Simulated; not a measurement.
Two states of KRb$_{2}$VF$_{6}$

```xyz
10
Lattice="6.3374 0.0000 0.0000 -2.9231 13.7767 0.0000 0.0000 0.0000 18.6931" Properties=species:S:1:pos:R:3 pbc="T T T"
Rb    0.3652    6.7239    9.6601
Rb    0.5287   11.0362    8.6681
K     3.7375    8.8299    9.1059
F     5.0421    4.2407    8.8688
F     3.7422    6.4392    9.7388
F     2.3715   13.5877    9.4673
F     3.7795   11.1959    8.5000
F    -1.2104   13.5592    9.5339
F     2.1419    4.2917    8.7751
V     3.6190    4.5420   10.1931
```

Level: r2SCAN, dipole correction along c with an applied field of 0.292 V/Å; 500 eV; 3×2×1 (shifted by 0, 0.5, 0 steps) mesh; fermi-dirac occupations (width 0.0331 eV); the program, fixed geometry.

State A: F6 down, F8 down, V10 up (collinear spin). State B: no moments (no spin polarisation).

Task: Compare the two self-consistent states.

Result: State A is lower by 313.7 meV an atom at zero smearing; in free energy at this smearing B lies +308.8 meV an atom from A.

```json
{"state": "A", "free energy (meV/atom)": "0.0", "largest moment in a small sphere (μB)": "2.05", "net moment (μB/cell)": "2.00", "gap on mesh (eV)": "0.26", "pressure (GPa)": "-0.6", "largest force (eV/Å)": "4.74"}
{"state": "B", "free energy (meV/atom)": "308.8", "largest moment in a small sphere (μB)": "0.00", "net moment (μB/cell)": "0.00", "gap on mesh (eV)": "metal", "pressure (GPa)": "-0.7", "largest force (eV/Å)": "5.51"}
```

Origin: a slab in vacuum, so it need not be a known compound. Caveats: the exchange-correlation potential is rough where the density is thin; semilocal functionals often miss the gap of such magnets; the k mesh is coarse if the cell is a metal; atoms or cell far from equilibrium; the gap is not wide against the smearing; stress is the mean over slab and vacuum; correlation that this level lacks may open a gap in such a compound.

Run times: of two timed runs behind this (inputs of 10 atoms), the shorter took 3.6 min of wall time and the longer 7.1 min, on 4 threads (processor not recorded). The program was a development build.
